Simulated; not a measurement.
## Calculated field gradients at the nuclei for BaBiO₃

The cell is an entry of the Crystallography Open Database (COD) whose atoms were relaxed with PBE, the cell held.

Space group C2/m (No. 12); a = 10.6206, b = 6.1322, c = 6.1851 Å, β = 125.39°.

| site | Wyckoff | site symmetry | x | y | z |
| --- | --- | --- | --- | --- | --- |
| Ba | 4i | m | 0.2493 | 0.0000 | 0.7411 |
| Bi3 | 2a | 2/m | 0.0000 | 0.0000 | 0.0000 |
| Bi4 | 2d | 2/m | 0.5000 | 0.0000 | 0.5000 |
| O5 | 4i | m | 0.2593 | 0.0000 | 0.1786 |
| O7 | 8j | 1 | 0.4550 | 0.7564 | 0.6949 |

One atom of each set is listed; the run and its k-mesh use a cell of 10 atoms with edges of 6.13, 6.13, 6.19 Å.

All values are calculated (DFT, r2SCAN, plane waves and PAW, scalar-relativistic, 500 eV cutoff, Γ-centred 9×9×9 k-points, Fermi–Dirac smearing 0.05 eV), not measured.

V_zz is the principal component of the electric field gradient with the largest magnitude, η = (V_xx − V_yy)/V_zz and C_Q = eQV_zz/h. ν_Q = 3|C_Q|/[2I(2I − 1)].

Ba-135: I = 3/2, Q = 153.0 mb; ²⁰⁹Bi: I = 9/2, Q = -516.0 mb; 17O: I = 5/2, Q = -25.58 mb. Quadrupole moments are those of Pyykkö's year-2017 table.

```
site  atoms                                                first shell  C_Q (MHz)     η  ν_Q (MHz)
  Ba      2                     5 O at 2.65–2.79 Å; also 2 O at 3.12 Å      -28.4  0.63       14.2
 Bi3      1                                         6 O at 2.28–2.30 Å       22.6  0.16      0.940
 Bi4      1                                         6 O at 2.14–2.15 Å       21.3  0.03      0.887
  O5      2   2 Bi at 2.15–2.30 Å, 1 Ba at 2.65 Å; also 2 Ba at 3.12 Å      -6.88  0.06       1.03
  O7      4  2 Bi at 2.14–2.28 Å, angle 160°; also 2 Ba at 2.77–2.79 Å      -6.82  0.02       1.02
```

At Ba V_zz points along its shortest bond, to O (within 1°). At O5 V_zz points along its shortest bond, to Bi (within 8°). At O7 V_zz points along the line of its two bonds (within 6°).

Spin–orbit coupling is left out, which by the program's warning shifts gradients at and beside heavy atoms such as Bi by some per cent, and by up to a factor of two. With a gap of 0.3 eV under a smearing of 0.05 eV the band edges are partly filled, so small gradients can hang on the smearing and the k-mesh.

The run behind this (10 atoms in its input) took 33 s on 4 threads of Intel Xeon 6975P-C (Granite Rapids), with a peak memory of 2.1 GiB. The command was `dft run input.yaml --threads 4 --pin off --max-ram 10240MiB --backend cpu --events-out ev --progress --plain --runs-dir out`. The host was shared, so the time is rough. The program was a development build.
